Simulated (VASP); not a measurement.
Runs of VASP 6.6.1 on MnCl2. It takes space group Fm-3m (No. 225, cubic). Conventional cell: a = 6.327 Å, b = 6.327 Å, c = 6.327 Å, α = 90.00°, β = 90.00°, γ = 90.00°. Mn (site symmetry m-3m) is surrounded by 8 Cl at 2.74 Å. Around Cl (site symmetry -43m) lie 4 Mn at 2.74 Å. The cell comes from a database or a generator and needn't be the stable form of this composition.

```csv
spin,U,fixed moment (μB),gap on the mesh (eV),pressure (GPa),moment (μB)
"collinear, random start",Mn d U = 7 eV,-,3.57,2.3,5.00
"collinear, ferromagnetic start",Mn d U = 7 eV,1,-,-5.0,1.00
"collinear, zero start",Mn d U = 7 eV,-,none,-5.0,1.00
"collinear, random start",Mn d U = 6 eV,-,3.57,2.1,5.00
off,Mn d U = 6 eV,-,none,(a),-
```

Alike in all rows: task single point; level r2SCAN+U; potentials or basis VASP PAW PBE potentials, release 64 (Mn_pv, Cl); cell as given; k mesh 5 × 5 × 5; cutoff (eV) 520; smearing gaussian 0.05 eV.

**Question.** Fill in the values left out.

**Answer.** (a) -5.9.

Caveats: the PAW data sets were made with another functional, which shifts forces and pressure a little; a cell with one magnetic atom can't hold antiferromagnetic order, which such compounds often take (some runs); an odd mesh through Γ misses points on the zone boundary, where band edges often lie (some runs); the moment is held away from its start (some runs); the total moment is fixed, so each spin has its own Fermi level (some runs); an odd number of electrons without spin polarisation forces a metal (some runs); a magnetic or distorted state may lie lower (some runs).

A gap of «none» marks a metal or a gap under the smearing width.

Cost: 5 timed runs behind this (r2SCAN+U single point; inputs of 3 atoms) took 37 to 72 s of wall time each (median 66 s), on one MPI rank of Intel Xeon 6975P-C (Granite Rapids). Launch command: `mpirun -np 1 vasp_std > vasp.out`. The hosts were shared with other jobs.
